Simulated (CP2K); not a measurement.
Runs of CP2K 2026.2 on GaF. The structure is tetragonal, space group P4/mmm (No. 123). The conventional cell has a = 2.888 Å, b = 2.888 Å, c = 3.916 Å, α = 90.00°, β = 90.00°, γ = 90.00°. Ga (site symmetry 4/mmm) is surrounded by 8 F at 2.83 Å and 4 Ga at 2.89 Å. Around F (site symmetry 4/mmm) lie 8 Ga at 2.83 Å and 4 F at 2.89 Å. The cell was built by a generator and needn't be a form met in nature.

```csv
level,gap on the mesh (eV),pressure (GPa)
LDA,(c),-9.3
RPBE,0.31,(a)
PBEsol,0.32,-6.9
WC,0.33,-7.0
SCAN,0.49,(b)
revPBE,0.31,-1.7
```

Alike in all rows: task single point; potentials or basis POTENTIAL_UZH Ga GTH-PBE-q13, F GTH-PBE-q7; TZVP-MOLOPT-PBE-GTH basis; no spin polarisation; cell as given; k mesh 9 × 9 × 7; smearing fermi-dirac 0.05 eV.

Problem. Estimate the missing entries.

Solution. (a) -1.0; (b) -6.1; (c) 0.40.

Caveats: the potentials were made for another functional, which shifts forces and pressure; an odd mesh through Γ misses points on the zone boundary, where band edges often lie; the basis of atomic orbitals isn't converged, which shifts pressures, moduli and gaps.

A k mesh can miss the band edges, and the runs leave out spin-orbit coupling on Ga.

Runs at the PBE level aren't shown here.

Wall-clock times with 2 atoms in the input: LDA single point, 58 s; WC single point, 60 s; PBEsol single point, 61 s; revPBE single point, 63 s; RPBE single point, 66 s; SCAN single point, 2 min. They ran on one thread of Arm Neoverse V2. The times give a sense of scale, and aren't a controlled comparison. The hosts were shared with other jobs, which can slow a run.
